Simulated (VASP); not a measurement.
**VASP inputs for GaAs (strained zincblende)**

INCAR

```
LWAVE = .FALSE.
NELM = 120
ENCUT = 520
SIGMA = 0.01
IBRION = -1
ISIF = 2
LCHARG = .FALSE.
LASPH = .TRUE.
NSW = 0
METAGGA = R2SCAN
ALGO = Normal
EDIFF = 1E-7
PREC = Accurate
LREAL = .FALSE.
ISMEAR = 0
NBANDS = 16
```

KPOINTS

```
KPOINTS created by Atomic Simulation Environment
0
Gamma
8 8 8
0 0 0
```

KPOINTS_OPT

```
special points
6
Reciprocal
0.0000000000 0.0000000000 0.0000000000 1
-0.5000000000 -0.5000000000 0.0000000000 1
-0.3750000000 -0.3750000000 0.2500000000 1
-0.3750000000 0.0000000000 0.3750000000 1
0.0000000000 0.0000000000 0.5000000000 1
-0.5000000000 -0.2500000000 0.2500000000 1
```

POSCAR

```
Ga As
 1.0000000000000000
    -0.0094436170000000    2.8236414786999999    2.8236414786999999
     2.8236414786999999   -0.0094436170000000    2.8236414786999999
     2.8236414786999999    2.8236414786999999   -0.0094436170000000
 Ga  As
   1   1
Cartesian
 -0.0010104280125176 -0.0010104280125176 -0.0010104280125176
  1.4104702631125179  1.4104702631125177  1.4104702631125181
```

VASP ran with the recommended PBE PAW datasets (18 valence electrons in the cell).

**Question.** Estimate the main results of this run.

**Answer.** gap between bands v and c 0.96 eV; least direct gap 0.96 eV; pressure 0.5 GPa.

Band v is the last that the valence electrons fill when counted band by band, and c is the next. Levels in eV from the top of v:

```
point    v−1      v     c   c+1
    Γ  -0.03   0.00  0.96  4.00
    X  -2.81  -2.77  1.73  1.93
    K  -3.99  -2.34  2.27  4.96
    L  -1.20  -1.19  1.35  4.96
    W  -3.66  -3.45  4.98  5.05
```

The r2SCAN single point behind this (2 atoms in its input) took 2.9 min on one MPI rank of Intel Xeon Platinum 8488C. Command: `mpirun -np 1 vasp_std`. The host was shared, so the time is rough.
